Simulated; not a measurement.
CrN, 2 atoms in the cell. Symmetry: F-43m, No. 216, cubic system. The conventional cell has a = 4.753 Å, b = 4.753 Å, c = 4.753 Å, α = 90.00°, β = 90.00°, γ = 90.00°. Cr (site symmetry -43m) has 4 N at 2.06 Å as nearest neighbours. Around N (site symmetry -43m) lie 4 Cr at 2.06 Å. The cell comes from a database or a generator and needn't be the stable form of this composition.

```yaml
Program: an electronic-structure code
Task: relaxation of cell and atoms
Functional: LDA
Potentials_or_basis: built-in PAW
Cutoff: "420 eV (not typed: the program's choice for these potentials)"
k_mesh: 10 × 10 × 10
Occupations: fermi-dirac, width 0.05 eV
Spin: collinear spin, ferromagnetic start
Starting_moments: "[3.0, 0.0] μB"
Hubbard_terms: Cr d U = 2 eV
Hubbard_projectors: ortho-atomic (the default)
Double_counting: fll (the default)
```

Potentials or basis: built-in PAW.

Launch:

```sh
$ dft run input.yaml --threads 2 --pin off --max-ram 5632MiB --backend cpu --events-out ev --progress --plain --runs-dir out
```

Hardware: 2 threads of Intel(R) Xeon(R) Platinum 8488C (Sapphire Rapids), with other jobs on the host.

Task: Estimate the wall time of this run.

Result: It took 28 s on 2 threads of Intel(R) Xeon(R) Platinum 8488C (Sapphire Rapids), with other jobs on the host, peak memory 0.47 GiB. Counts: scf iterations 79, plane waves 411, k points 47, bands 15, ion steps 9.
